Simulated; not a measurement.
BeTe in the wurtzite structure (r2SCAN geometry), in the program:

```
CELL_PARAMETERS angstrom
3.98661 0.00000 0.00000
-1.99331 3.45251 0.00000
0.00000 0.00000 6.58123
ATOMIC_POSITIONS crystal
Be 0.33333 0.66667 0.00073
Be 0.66667 0.33333 0.50073
Te 0.33333 0.66667 0.37427
Te 0.66667 0.33333 0.87427
```

G0W0@r2SCAN with 496 empty bands, a screening cutoff of 180 eV and a 6×6×2 mesh (PAW, contour deformation) gives 3.318 eV over the mesh points, from an r2SCAN gap of 2.575 eV; it sums over 514 bands with 525 plane waves in the screening and a wave cutoff of 500 eV. G0W0 here is at a finite number of bands, screening cutoff and k mesh, not at the basis limit. No spin polarisation and no zero-point or thermal motion; the cell was built from a prototype and may be hypothetical.

(1) Estimate the gap with starting point HSE06.

(2) Estimate the gap with mesh 6×6×4, empty bands 147, screening cutoff 80 eV.

## Answers

(1) 3.421 eV (+0.103 eV), from a Kohn-Sham gap of 2.918 eV.

(2) 3.136 eV (-0.182 eV), from a Kohn-Sham gap of 2.574 eV.

Spin-orbit coupling is left out, which matters wherever the heavy atoms make up the band edges.

Cost: 3 timed runs behind this (inputs of 4 atoms) needed 9.8 to 37 s of wall time each, on one NVIDIA H100 GPU, with 2 threads of AMD EPYC 7R13 (Zen 3). The hosts were shared, and the program was a development build.
